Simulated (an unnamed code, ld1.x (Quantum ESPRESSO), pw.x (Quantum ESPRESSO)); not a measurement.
**Equation-of-state test of one TM potential (potassium (K))**

potassium (K), norm-conserving Troullier–Martins (Kleinman–Bylander form), made with ld1.x (Quantum ESPRESSO) 7.5 (PBE, scalar-relativistic). Core [Ar], reference 3d0 4s0 4p1. Waves: 4s (bound, empty): rc 4.20 bohr; 4p (bound): rc 4.20 bohr; 3d (bound, empty): rc 4.20 bohr. Local part: all-electron potential smoothed inside 3.70 bohr (lloc = -1). Core correction: none.

Atomic tests: cutoffs needed: 6 Ry and 6 Ry (the cutoffs (Ry, on a coarse ladder) from which the occupation-weighted sum of valence levels, in a spherical-Bessel basis at the reference potential, stays within 10 and 1 mRy of its value at 400 Ry); ghost test: no extra level below or beside the all-electron valence levels (s, p, d, f tested) (spherical-Bessel basis up to 400 Ry, 20 bohr box); largest excitation error: +245 meV (all-electron minus pseudo) for 3d1 4s0 4p0, out of 4 test configurations.

Crystal test: sc K in pw.x 7.5, no spin, 8³ k-points, Fermi–Dirac smearing 0.01 Ry, cutoffs 35/140 Ry. The reference is all-electron LAPW (unnamed code) with the same functional, mesh and smearing; V0 and B0 come from Birch–Murnaghan fits to the pressures at five volumes. Errors are pseudo minus all-electron; Δ is the rms difference of the E(V) curves that follow from these fits, minima aligned, over ±6 % about the mean V0. Mesh and smearing are coarse, so the numbers serve the comparison and aren't converged zero-temperature values; the lattice is a test structure that the element need not adopt.

All-electron: a0 = 4.303 Å (V0 = 79.69 Å³/atom), B0 = 2.7 GPa.

Question: How far does the potential miss the all-electron equation of state?

Answer: mean pressure error (GPa): -0.49. The pressure does not cross zero within the volumes sampled, so no fit is given. This is a poor potential for the solid.

```json
{"V (Å³/atom)": "75.817", "P all-electron (GPa)": "0.15", "P pseudo (GPa)": "-0.42"}
{"V (Å³/atom)": "77.812", "P all-electron (GPa)": "0.07", "P pseudo (GPa)": "-0.45"}
{"V (Å³/atom)": "79.807", "P all-electron (GPa)": "-0.00", "P pseudo (GPa)": "-0.49"}
{"V (Å³/atom)": "81.802", "P all-electron (GPa)": "-0.07", "P pseudo (GPa)": "-0.52"}
{"V (Å³/atom)": "83.797", "P all-electron (GPa)": "-0.12", "P pseudo (GPa)": "-0.54"}
```

Question: At the middle volume, how do free energy and pressure move when the wave cutoff is lowered (ecutrho kept at four times it)?

Answer:

| cutoff (Ry) | shift of F (meV/atom) | shift of P (GPa) |
| --- | --- | --- |
| 16 | +0.1 | -0.00 |
| 21 | +0.0 | +0.00 |
| 28 | +0.0 | +0.00 |

The run at the middle volume (35 k-points, 6 iterations) took about 3.3 s on one core of a shared host (Neoverse-V1, 32 threads, 247 GiB, load 22).
